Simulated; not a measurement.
## Zn2BF: rattling a relaxed structure

The structure comes from a proposed guess, relaxed at this level; another structure or a mixture of phases may lie lower.

Theory: DFT PBE, scalar-relativistic, plane waves, PAW. Cutoff 420 eV; k points 12×12×4 on the computed 8-atom cell (Γ-centred); Gaussian smearing, width 0.10 eV; no spin polarisation.

The cell below (8 atoms, space group P-3m1 (No. 164)) is relaxed within its symmetry.

```xyz
8
Lattice="3.0035 0.0000 0.0000 -1.5017 2.6011 0.0000 0.0000 0.0000 13.7324" Properties=species:S:1:pos:R:3 pbc="T T T"
Zn    0.0000    0.0000   12.0744
Zn    0.0000    1.7341    8.0216
Zn    0.0000    0.0000    1.6580
Zn    1.5017    0.8670    5.7108
B     0.0000    1.7341   13.7145
B     1.5017    0.8670    0.0180
F     1.5017    0.8670   10.8236
F     0.0000    1.7341    2.9088
```

For the test it was strained at random (σ = 1.5 % a component), the atoms were moved at random (σ = 0.05 Å), and all was relaxed again on a coarse 12×12×2 mesh (in the run’s order of axes) with 0.20 eV smearing, with no symmetry imposed.

Weakly bound directions are ill-defined at this level, which has no dispersion term.

Question: Is the structure stable against such a distortion?

Answer: It doesn't return. The energy falls by 20 meV/atom on that mesh, the volume changes by -5.2 %, and the end has space group R-3m (No. 166) at a loose tolerance. Relaxed again on a 12×12×4 mesh with 0.10 eV smearing, the new structure lies 19 meV/atom below the first (mesh in the axes of the run's cell; the cell below is made exact in the group named). Space group R-3m (No. 166), trigonal, a = 3.021 Å, c = 38.622 Å. Zn on its first site has 3 F at 2.18 Å and 6 B at 2.37–2.39 Å; Zn on its second site has 1 F at 2.42 Å, 3 Zn at 2.80 Å and 6 Zn at 3.02 Å; B is surrounded by 3 B at 1.74 Å and 6 Zn at 2.37–2.39 Å; around F lie 3 Zn at 2.18 Å and 1 Zn at 2.42 Å.

```xyz
8
Lattice="1.5103 0.8720 12.8739 -1.5103 0.8720 12.8739 0.0000 -1.7439 12.8739" Properties=species:S:1:pos:R:3 pbc="T T T"
Zn    0.0000    0.0000   17.6963
Zn    0.0000    0.0000   26.8441
Zn    0.0000    0.0000   20.9255
Zn    0.0000    0.0000   11.7776
B     0.0000    0.0000    6.4240
B     0.0000    0.0000   32.1977
F     0.0000    0.0000   29.2600
F     0.0000    0.0000    9.3618
```

Wall times with 8 atoms in the input, where recorded: PBE single point, 5.9 s; PBE cell relaxation (3 runs), 30 s to 9.9 min each. They ran on one thread of Intel Xeon 6975P-C (Granite Rapids). Launch command: `dft run input.yaml --threads 1 --pin off --max-ram 2560MiB --backend cpu --events-out ev --progress --plain --runs-dir out`. The times give a sense of scale, and aren't a controlled comparison. The hosts were shared, and the program was a development build.
